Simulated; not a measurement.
Guessed and relaxed cells of Li3Sb

A trial structure of Li3Sb was built thus: random cell by space group and Wyckoff sites (Pmmm, No. 47). The dimensions are guesses.

start.cif

```cif
data_structure
_symmetry_space_group_name_H-M 'P 1'
_symmetry_Int_Tables_number 1
_cell_length_a 4.0458
_cell_length_b 4.3266
_cell_length_c 5.2369
_cell_angle_alpha 90.000
_cell_angle_beta 90.000
_cell_angle_gamma 90.000
_cell_volume 91.67
loop_
_atom_site_label
_atom_site_type_symbol
_atom_site_fract_x
_atom_site_fract_y
_atom_site_fract_z
_atom_site_occupancy
Li1 Li 0.50000 0.50000 0.29627 1
Li2 Li 0.50000 0.50000 0.70373 1
Li3 Li 0.00000 0.50000 0.50000 1
Sb1 Sb 0.00000 0.00000 0.00000 1
```

All numbers below come from DFT PBE, scalar-relativistic, plane waves, PAW. Cutoff 420 eV, Gaussian smearing, Γ-centred meshes. Cell and atoms relax first on a coarse mesh and then on a finer one. In between, the cell is made exact in the group found at 0.06 Å. In metals the finer mesh still leaves noise of several meV/atom or more. The steps can't lower the symmetry of their start. No spin polarisation.

end.cif

```cif
data_structure
_symmetry_space_group_name_H-M 'P 1'
_symmetry_Int_Tables_number 1
_cell_length_a 3.0830
_cell_length_b 4.5640
_cell_length_c 5.6126
_cell_angle_alpha 90.000
_cell_angle_beta 90.000
_cell_angle_gamma 90.000
_cell_volume 78.97
loop_
_atom_site_label
_atom_site_type_symbol
_atom_site_fract_x
_atom_site_fract_y
_atom_site_fract_z
_atom_site_occupancy
Li1 Li 0.50000 0.50000 0.77556 1
Li2 Li 0.50000 0.50000 0.22444 1
Li3 Li 0.50000 0.00000 0.50000 1
Sb1 Sb 0.00000 0.00000 0.00000 1
```

The symmetry stays Pmmm (No. 47). The volume per atom shrinks by 13.9 %, from 22.9 to 19.7 Å³. The shortest distance goes from 2.13 Å (Li–Li) to 2.52 Å (Li–Li). The energy falls by about 0.65 eV/atom (the start's value is from the coarse mesh). The end is written in a standard setting, so origin, axes and order of atoms can differ from the start's.

```
Volume per atom                            : 19.74 Å³
Density                                    : 3.00 g/cm³
Formation energy                           : −0.32 eV/atom
Gap on the 16×10×8 mesh of the 4-atom cell : 0 eV (a metal)
```

Formation energies are uncorrected and refer to the elements' standard structures at the same level.

The last run used Gaussian smearing of 0.10 eV. These runs have no spin–orbit coupling, which can matter for Sb. Symmetry constrained the relaxation, so the result can be a saddle point. In all, the 4 runs took 77 s on 1 thread of AMD EPYC 9R14 (Zen 4), on a shared host. Another cell of Li3Sb relaxed alike, in P6/mmm, lies 186 meV/atom lower, so this cell isn't the stable form at this level.
